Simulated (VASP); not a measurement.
Set up this calculation in VASP 6.6.1, as the native input.

| Property | Result |
| --- | --- |
| Task | single point |
| Functional | PBE |
| Dispersion | D3(BJ) |
| Potentials or basis | VASP PAW PBE potentials, release 64 (O, C, Cl, H) |
| Cutoff | 520 eV |
| k mesh | 1 × 1 × 1 |
| Occupations | gaussian, width 0.01 eV |
| Spin | no spin polarisation |
| Further INCAR settings | ALGO = Normal; EDIFF = 1e-06; NBANDS = 28; ISYM = 0 |

The structure of OC3ClH7 lies in POSCAR:

```
H7C3ClO                                 
1.0
   15.1893732381      0.0000000000      0.0000000000
    0.0000000000     15.6893732381      0.0000000000
    0.0000000000      0.0000000000     16.1893732381
  O               C               Cl              H             
     1     3     1     7
Selective dynamics
Direct
     0.5646973735000032    0.6235944533000009    0.5528893091999976   F   F   F
     0.5546889201059428    0.5520309513521071    0.4989911428645130   T   T   T
     0.4740696593488621    0.4980520897367299    0.5204663105589873   T   T   T
     0.4681827147223500    0.4192145129417857    0.4663769727618520   T   T   T
     0.3721814391908759    0.3565574911293110    0.4891907142427473   T   T   T
     0.5120936296865722    0.6587455212833198    0.5482471309599912   T   T   T
     0.6153691892058428    0.5144989022177571    0.5067049120024490   T   T   T
     0.5516403067209841    0.5728775359054341    0.4337011253708735   T   T   T
     0.4139607955162871    0.5366149399245521    0.5125369624175796   T   T   T
     0.4776527003228587    0.4796495727874601    0.5859709211798699   T   T   T
     0.4638912046324695    0.4357186460514103    0.4005996382724356   T   T   T
     0.5250459872258778    0.3771000384460817    0.4756496222789706   T   T   T
```

These files were run (other wordings do the same):

INCAR

```
SYSTEM = H7C3ClO
PREC = Accurate
ENCUT = 520
EDIFF = 1E-6
ISMEAR = 0
SIGMA = 0.01
LREAL = .False.
LASPH = .True.
NELM = 60
ALGO = Normal
ISIF = 2
LWAVE = .False.
LCHARG = .False.
GGA = PE
IVDW = 12
NBANDS = 28
ISYM = 0
```

KPOINTS

```
Automatic mesh
0
Gamma
  1 1 1
  0 0 0
```

Potentials or basis: VASP PAW PBE potentials, release 64 (O, C, Cl, H).

Launch:

```bash
$ cat potpaw_PBE.64/O/POTCAR potpaw_PBE.64/C/POTCAR potpaw_PBE.64/Cl/POTCAR potpaw_PBE.64/H/POTCAR > POTCAR
$ mpirun -np 4 vasp_gam > vasp.out
```

It gave:

- Largest force: 0.077 eV/Å
- Gap between the frontier levels: 5.60 eV
- Dispersion energy per atom: -0.020 eV

It took 120 s on 4 MPI ranks on Intel(R) Xeon(R) 6975P-C (Granite Rapids), with other jobs on the host, peak memory 0.94 GiB a rank.
